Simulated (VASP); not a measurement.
# Au₁₂N: harmonic vibrations of an adsorbate, by atoms left free

Au₁₂N, slab, 13 atoms in the cell. PBE, harmonic vibrations; PAW potentials Au, N (PBE set).

| Atoms left free | Zero-point energy (eV) | Vibrational entropy at 298 K (meV/K) | Displaced cells | Ionic steps, all stages | Electronic steps, all stages | Time (s) |
|---|---|---|---|---|---|---|
| the adsorbate | 0.081 | 0.110 | 6 | 89 | 976 | 2287 |
| the adsorbate and the three nearest surface atoms | 0.125 | 1.765 | 24 | 107 | 1155 | 2791 |
| the adsorbate and four metal atoms around it | 0.141 | 2.262 | 30 | 113 | 1222 | 2961 |

Limits: the slab is thin and the surface cell small, so the value carries both errors; the zero-point energy and the entropy count all atoms left free, so they grow with their number.

## Input of the first row

INCAR.step1:
```
PREC = Accurate ; ENCUT = 400
EDIFF = 1E-7 ; ISMEAR = 1
SIGMA = 0.1 ; LREAL = False
LASPH = True ; NELM = 100
ALGO = Normal ; LWAVE = False
LCHARG = False ; KPAR = 2
IBRION = 2 ; NSW = 100
ISIF = 2 ; EDIFFG = -0.01
POTIM = 0.5
```

INCAR.step2, as INCAR.step1 but for:
```
- IBRION = 2
- NSW = 100
- ISIF = 2
- EDIFFG = -0.01
- POTIM = 0.5
+ IBRION = 5
+ NFREE = 2
+ POTIM = 0.015
+ NSW = 1
```

KPOINTS:
```
k-points
0
Gamma
  4 4 1
```

POSCAR.step1:
```
Au12N
1.0
    6.6290760000      0.0000000000      0.0000000000
    3.3145380000      4.6874645926      0.0000000000
    0.0000000000      0.0000000000     19.8574645926
Au N
12 1
Selective dynamics
Direct
    0.0000000000      0.0000000000      0.3021533777  F F F
    0.5000000000      0.0000000000      0.3021533777  F F F
    0.0000000000      0.5000000000      0.3021533777  F F F
    0.5000000000      0.5000000000      0.3021533777  F F F
   -0.2500000000      0.5000000000      0.4201811494  T T T
    0.2500000000      0.5000000000      0.4201811494  T T T
   -0.2500000000      1.0000000000      0.4201811494  T T T
    0.2500000000      1.0000000000      0.4201811494  T T T
    0.0000000000      0.0000000000      0.5382089210  T T T
    0.5000000000      0.0000000000      0.5382089210  T T T
    0.0000000000      0.5000000000      0.5382089210  T T T
    0.5000000000      0.5000000000      0.5382089210  T T T
    0.1875000000      0.1250000000      0.5932602450  T T T
```

POSCAR.step2:
```
Au12N
1.0
    6.6290760000      0.0000000000      0.0000000000
    3.3145380000      4.6874645926      0.0000000000
    0.0000000000      0.0000000000     19.8574645926
Au N
12 1
Selective dynamics
Direct
    0.0000000000      0.0000000000      0.3021533777  F F F
    0.5000000000      0.0000000000      0.3021533777  F F F
    0.0000000000      0.5000000000      0.3021533777  F F F
    0.5000000000      0.5000000000      0.3021533777  F F F
    0.8073608728      0.4042317573      0.4186752830  F F F
    0.2884073700      0.4042317573      0.4186752830  F F F
    0.7914183321      0.9171633357      0.4262141517  F F F
    0.3026221030      0.8947557939      0.4185422671  F F F
    0.9956688588      0.0137485469      0.5431183846  F F F
    0.4905825943      0.0137485469      0.5431183846  F F F
    0.9726135632      0.5547728737      0.5409973222  F F F
    0.4982431242      0.5035137517      0.5315510939  F F F
    0.1617270347      0.1765459307      0.5913938990  T T T
```

Commands (each step's output is kept before the next begins):
```
cat potpaw_PBE.64/Au/POTCAR potpaw_PBE.64/N/POTCAR > POTCAR
cp INCAR.step1 INCAR
cp POSCAR.step1 POSCAR
mpirun -np 8 vasp_std > vasp.out
# POSCAR: the relaxed cell, only the named atoms free
cp INCAR.step2 INCAR
cp POSCAR.step2 POSCAR
mpirun -np 8 vasp_std > vasp.out
```

VASP 6.6.1 took 2287 s on 8 cores (Intel Xeon 6975P-C (Granite Rapids)), a shared host.
